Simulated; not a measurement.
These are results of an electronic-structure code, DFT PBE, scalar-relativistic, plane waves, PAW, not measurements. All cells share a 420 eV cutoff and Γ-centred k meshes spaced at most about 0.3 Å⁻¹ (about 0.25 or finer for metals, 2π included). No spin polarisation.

Each guess is relaxed in cell and atoms at zero pressure, on a coarse mesh first where it starts far from rest and then on a converged one. The steps can't lower the symmetry of the start, but it can rise. Energies are static (0 K, no zero-point motion).

Two unrelaxed guesses for Sn₂Te₃O:

A.

```cif
data_structure
_symmetry_space_group_name_H-M 'P6/mmm'
_symmetry_Int_Tables_number 191
_cell_length_a 6.4506
_cell_length_b 6.4506
_cell_length_c 4.6254
_cell_angle_alpha 90.000
_cell_angle_beta 90.000
_cell_angle_gamma 120.000
_cell_volume 166.68
loop_
_atom_site_label
_atom_site_type_symbol
_atom_site_symmetry_multiplicity
_atom_site_Wyckoff_symbol
_atom_site_fract_x
_atom_site_fract_y
_atom_site_fract_z
_atom_site_occupancy
Sn1 Sn 2 c 0.66667 0.33333 0.00000 1
Te1 Te 3 g 0.00000 0.50000 0.50000 1
O1 O 1 a 0.00000 0.00000 0.00000 1
```

B.

```cif
data_structure
_symmetry_space_group_name_H-M 'R-3m:H'
_symmetry_Int_Tables_number 166
_cell_length_a 6.1351
_cell_length_b 6.1351
_cell_length_c 15.6087
_cell_angle_alpha 90.000
_cell_angle_beta 90.000
_cell_angle_gamma 120.000
_cell_volume 508.80
loop_
_atom_site_label
_atom_site_type_symbol
_atom_site_symmetry_multiplicity
_atom_site_Wyckoff_symbol
_atom_site_fract_x
_atom_site_fract_y
_atom_site_fract_z
_atom_site_occupancy
Sn1 Sn 6 c 0.00000 0.00000 0.12462 1
Te1 Te 9 e 0.00000 0.50000 0.00000 1
O1 O 3 b 0.33333 0.66667 0.16667 1
```

**Question.** Do they relax into the same structure? If not, which is lower?

**Answer.** No. B ends lower, by 274 meV/atom. A: P6/mmm at 27.8 Å³/atom → P6/mmm at 30.4 Å³/atom; B: R-3m at 28.3 Å³/atom → R-3m at 26.3 Å³/atom. The shortest distance is 2.97 Å (Te–Te) in the end of A and 2.74 Å (Te–O) in the end of B. The end of A holds Te–Te nets (shortest 2.97 Å); in the end of B the shortest Te–Te distance is 3.51 Å. End of A. Conventional cell: a = 5.948 Å, c = 5.947 Å. Around Sn lie 6 Te at 3.43 Å, 3 O at 3.43 Å and 3 Sn at 3.43 Å; around Te lie 4 Te at 2.97 Å and 4 Sn at 3.43 Å; around O lie 6 Sn at 3.43 Å (long against covalent radii, as for large ions). End of B. Conventional cell: a = 7.023 Å, c = 11.066 Å. Sn is surrounded by 1 Sn at 2.96 Å and 3 Te at 3.00 Å; around Te lie 2 O at 2.74 Å and 2 Sn at 3.00 Å; O is surrounded by 6 Te at 2.74 Å.

Ends held by symmetry can be saddle points. Neither end is the lowest form computed: that has space group P4mm (No. 99) and lies 0.42 eV/atom below the better end. Even the lowest of the cells shown lies +0.17 eV/atom against the elements. These runs have no spin–orbit coupling, which can matter for Te. O stands nearly free of neighbours here, and without spin polarisation the energy of such atoms comes out too high. Some candidate types were left out of the draw beforehand, so a known form may be missing.
